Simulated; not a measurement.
**What a change of settings does to a run on MnO**

The cell is built from the rocksalt type as a first guess.

First run: DFT, PBE, PAW with the program's default frozen-core files, scalar-relativistic.

Command: `dft run input.yaml --threads 1 --pin off --max-ram 3072MiB --backend cpu --events-out ev --progress --plain --runs-dir out` The run took about 23 s on 1 thread of a shared machine.

```yaml
crystal:
  lattice:
    - [0.0, 2.2322827293, 2.2322827293]
    - [2.2322827293, 0.0, 2.2322827293]
    - [2.2322827293, 2.2322827293, 0.0]
  atoms:
    - { symbol: Mn, position: [0.0, 0.0, 0.0], spin: 4.0 }
    - { symbol: O, position: [0.5, 0.5, 0.5] }
magnetization:
  spin_polarized: true
kpoints:
  mp_grid: { grid: [13, 13, 13] }
scf:
  occupations: { method: fermi_dirac, width: 0.05 }
hamiltonian:
  xc: pbe
  pseudopotentials: { kind: paw }
output:
  forces: true
  stress: true
relax:
  f_tol: 0.005
  max_steps: 80
  cell: {}
```

Result: converged; relaxed volume 10.937 Å³/atom; moment 4.74 μB; 48 SCF iterations in all.

Semilocal functionals without U often leave such compounds metallic or with too small a gap, and the real magnetic order may differ.

The input is then changed:

```diff
@@ -10,7 +10,7 @@
   spin_polarized: true
 kpoints:
-  mp_grid: { grid: [13, 13, 13] }
+  mp_grid: { grid: [9, 9, 9] }
 scf:
-  occupations: { method: fermi_dirac, width: 0.05 }
+  occupations: { method: tetrahedron }
 hamiltonian:
   xc: pbe
```

Predict the outcome of the changed run.

It converged; energy at zero smearing -0.1 meV/atom from the first run; relaxed volume 11.086 Å³/atom; moment 4.85 μB; 34 SCF iterations in all.
